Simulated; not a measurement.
## What a trial cell of Ta3SiC2 relaxes into

Level of theory: DFT PBE, scalar-relativistic, plane waves, PAW. Cutoff 420 eV, Gaussian smearing, Γ-centred meshes. Cell and atoms relax first on a coarse mesh and then on a finer one. In between, the cell is made exact in the group found at 0.06 Å. In metals the finer mesh still leaves noise of several meV/atom or more. The steps can't lower the symmetry of their start. No spin polarisation.

A trial structure of Ta3SiC2 was built thus: random cell by space group and Wyckoff sites (P4/mmm, No. 123). The dimensions are guesses.

```cif
data_structure
_symmetry_space_group_name_H-M 'P4/mmm'
_symmetry_Int_Tables_number 123
_cell_length_a 4.3234
_cell_length_b 4.3234
_cell_length_c 5.4591
_cell_angle_alpha 90.000
_cell_angle_beta 90.000
_cell_angle_gamma 90.000
_cell_volume 102.04
loop_
_atom_site_label
_atom_site_type_symbol
_atom_site_symmetry_multiplicity
_atom_site_Wyckoff_symbol
_atom_site_fract_x
_atom_site_fract_y
_atom_site_fract_z
_atom_site_occupancy
Ta1 Ta 2 f 0.50000 0.00000 0.00000 1
Ta2 Ta 1 b 0.00000 0.00000 0.50000 1
Si1 Si 1 c 0.50000 0.50000 0.00000 1
C1 C 2 h 0.50000 0.50000 0.67521 1
```

The zero of energy is the elements' standard structures at the same level; no fitted shifts are applied.

Question: Describe the relaxed structure.

Answer: The symmetry stays P4/mmm (No. 123). The volume per atom grows by 2.0 %, from 17.0 to 17.3 Å³. The shortest distance goes from 1.77 Å (Si–C) to 1.30 Å (C–C). The ratio c/a of the conventional cell changes by a factor of 0.80. The energy falls by about 0.70 eV/atom (the start's value is from the coarse mesh). Conventional cell: a = 4.697 Å, c = 4.716 Å. Ta on a site of symmetry mmm is surrounded by 2 Si at 2.35 Å, 4 C at 2.90 Å and 8 Ta at 3.32–3.33 Å; around Ta on a site of symmetry 4/mmm lie 8 Ta at 3.33 Å and 8 C at 3.38 Å; Si is surrounded by 2 C at 1.71 Å and 4 Ta at 2.35 Å; C is surrounded by 1 C at 1.30 Å, 1 Si at 1.71 Å, 4 Ta at 2.90 Å, 1 Si at 3.01 Å and 4 Ta at 3.38 Å.

```cif
data_structure
_symmetry_space_group_name_H-M 'P4/mmm'
_symmetry_Int_Tables_number 123
_cell_length_a 4.6971
_cell_length_b 4.6971
_cell_length_c 4.7162
_cell_angle_alpha 90.000
_cell_angle_beta 90.000
_cell_angle_gamma 90.000
_cell_volume 104.05
loop_
_atom_site_label
_atom_site_type_symbol
_atom_site_symmetry_multiplicity
_atom_site_Wyckoff_symbol
_atom_site_fract_x
_atom_site_fract_y
_atom_site_fract_z
_atom_site_occupancy
Ta1 Ta 2 f 0.50000 0.00000 0.00000 1
Ta2 Ta 1 b 0.00000 0.00000 0.50000 1
Si1 Si 1 c 0.50000 0.50000 0.00000 1
C1 C 2 h 0.50000 0.50000 0.63765 1
```

Question: How does it come out in energy, and is it a metal?

Answer:

- Formation energy: +1.90 eV/atom
- Gap on the 8×8×8 mesh of the 6-atom cell: 0 eV (a metal)

It can't be a ground state, since the elements alone are lower.

The last run used Gaussian smearing of 0.10 eV. Spin–orbit coupling, which can matter for Ta, is left out. The cell is a metal run without spin; a magnetic state may lie lower. The reference form of C is held partly by dispersion forces, which this level lacks. A structure relaxed within its symmetry needn't be a true minimum. In all, the 3 runs took 87 s on 1 thread of Arm Neoverse V2, with other jobs on the host. Another cell of Ta3SiC2 relaxed alike, in P-3m1, lies 2.35 eV/atom lower, so this cell isn't the stable form at this level.
